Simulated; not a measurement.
Energy ranking of BaBe₄ structures

Method: DFT PBE, scalar-relativistic, plane waves, PAW. All cells share a 420 eV cutoff and Γ-centred k meshes spaced at most about 0.3 Å⁻¹ (about 0.25 or finer for metals, 2π included). No spin polarisation.

The zero of energy is the elements' standard structures at the same level; no fitted shifts are applied.

All energies are static (0 K, no zero-point motion). Larger cells and other orderings weren't all tried, so the list isn't exhaustive.

Invented guesses were relaxed alike, and ends that match in structure were merged. ΔE counts from the first row. Coordination counts all near atoms (those within 1.25 times the shortest distance at each site; a plus sign parts nearer from farther groups; a slash parts the counts of unlike sites). The ends were matched against large subsets of the Crystallography Open Database and the Materials Project, so a missing match doesn't prove that a structure is unreported.

| # | reached from | type and space group | atoms | Å³/atom | coordination | ΔE (meV/atom) | gap on mesh (eV) | in databases |
| --- | --- | --- | --- | --- | --- | --- | --- | --- |
| 1 | a relaxed cell, shaken at random and relaxed again | Fmmm (No. 69) | 5 | 18.0 | Ba 2+12, Be 6 | 0 | 0.00 | no match |
| 2 | random cell | R-3m (No. 166) | 5 | 18.5 | Ba 6+6, Be 6 | 37 | 0.00 | no match |
| 3 | BaGa4 type (I4/mmm) | I4/mmm (No. 139) | 5 | 17.7 | Ba 18+4, Be 4 | 254 | 0.00 | no match |
| 4 | random cell | Pm-3m (No. 221) | 5 | 16.3 | Ba 12+8, Be 2/6 | 468 | 0.00 | no match |
| 5 | random cell | P6/mmm (No. 191) | 5 | 17.7 | Ba 12, Be 2 | 611 | 0.00 | no match |
| 6 | random cell | Fd-3m (No. 227) | 10 | 21.1 | Ba 4, Be 3 | 1148 | 0.00 | no match |

The lowest: Space group Fmmm (No. 69), orthorhombic, a = 4.298 Å, b = 7.414 Å, c = 11.306 Å. Ba has 2 Be at 3.05 Å, 12 Be at 3.37–3.55 Å and 6 Ba at 4.28–4.30 Å; around Be on a site of symmetry mm2 lie 6 Be at 2.15–2.20 Å, 1 Ba at 3.05 Å and 2 Ba at 3.37 Å; around Be on a site of symmetry 222 lie 6 Be at 2.15 Å and 4 Ba at 3.55 Å. Its energy over the elements is +0.16 eV/atom. A positive value: parting into the elements would lower its energy. An observed structure of this formula, if there is one, may be missing.

```
CELL_PARAMETERS angstrom
0.00000 3.70676 5.65289
2.14903 0.00000 5.65289
2.14903 3.70676 0.00000
ATOMIC_POSITIONS crystal
Ba 0.50000 0.50000 0.50000
Be 0.22986 0.22986 0.77014
Be 0.75000 0.75000 0.75000
Be 0.77014 0.77014 0.22986
Be 0.25000 0.25000 0.25000
```

The second: Space group R-3m (No. 166), trigonal, a = 4.301 Å, c = 17.353 Å. Around Ba lie 6 Be at 3.15 Å, 6 Be at 3.81 Å and 6 Ba at 4.30 Å; Be on a site of symmetry -3m is surrounded by 6 Be at 2.15 Å; Be on a site of symmetry 2/m is surrounded by 6 Be at 2.15 Å and 2 Ba at 3.15 Å. Counting all near atoms, the first has Ba 2+12, Be 6 and the second has Ba 6+6, Be 6. Shaken at random and relaxed again, row 3 falls into row 1, 254 meV/atom lower, so it is a saddle point or a shallow minimum. Cells without such a test can be saddle points.

```cif
data_structure
_symmetry_space_group_name_H-M 'P 1'
_symmetry_Int_Tables_number 1
_cell_length_a 6.2949
_cell_length_b 6.2949
_cell_length_c 6.2949
_cell_angle_alpha 39.955
_cell_angle_beta 39.955
_cell_angle_gamma 39.955
_cell_volume 92.68
loop_
_atom_site_label
_atom_site_type_symbol
_atom_site_fract_x
_atom_site_fract_y
_atom_site_fract_z
_atom_site_occupancy
Ba1 Ba 0.00000 0.00000 0.00000 1
Be1 Be 0.50000 0.50000 0.50000 1
Be2 Be 0.00000 0.00000 0.50000 1
Be3 Be 0.50000 0.00000 0.00000 1
Be4 Be 0.00000 0.50000 0.00000 1
```

Some types were kept out of the candidates beforehand, so the set may lack a known form.
